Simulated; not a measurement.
## Structure relaxation of Ge₃Cl

Method: DFT PBE, scalar-relativistic, plane waves, PAW. Cutoff 420 eV, Γ-centred k mesh, Gaussian smearing, no spin polarisation in the final step.

Ge₃Cl was placed on the A15 structure type (Pm-3n, No. 223), with Cl in place of Si, Ge in place of Cr, at a guessed volume.

```
Ge Cl
1.0
     5.47372    0.00000    0.00000
     0.00000    5.47372    0.00000
     0.00000    0.00000    5.47372
Ge Cl
6 2
Direct
  0.00000 0.50000 0.25000
  0.00000 0.50000 0.75000
  0.25000 0.00000 0.50000
  0.75000 0.00000 0.50000
  0.50000 0.75000 0.00000
  0.50000 0.25000 0.00000
  0.00000 0.00000 0.00000
  0.50000 0.50000 0.50000
```

Cell and atoms relax at zero pressure; the relaxation can't lower the symmetry of the start.

Energies over the elements count from the elements' standard structures at the same level (Cl₂ as a molecule), with no empirical corrections.

(1) What does it relax into?

(2) What are its volume, energy, density and gap?

Results:

(1) It keeps Pm-3n (No. 223). The result has the A15 structure. Conventional cell: a = 5.545 Å. Around Ge lie 2 Ge at 2.77 Å, 4 Cl at 3.10 Å and 8 Ge at 3.40 Å; Cl is coordinated by 12 Ge at 3.10 Å.

Space group Pm-3n (No. 223). a = 5.545 Å, b = 5.545 Å, c = 5.545 Å, α = 90.00°, β = 90.00°, γ = 90.00°
```
atom site symmetry x y z
  Ge    6c     -4m.2  0.0000  0.5000  0.2500
  Cl    2a m-3.  0.0000  0.0000  0.0000
```

(2) The volume per atom is 21.31 Å³, the density is 4.94 g/cm³ and the energy over the elements is 0.37 eV/atom. The gap on the 8×8×8 mesh is 0 eV (a metal).

The final run used a 8×8×8 mesh on its 8-atom cell and 0.10 eV smearing. For metals, differences of a few meV/atom aren't resolved. A structure relaxed within its symmetry needn't be a true minimum.

Cost: 2 runs of about 1.7 core-minutes in all, on Arm Neoverse V2 (shared hosts).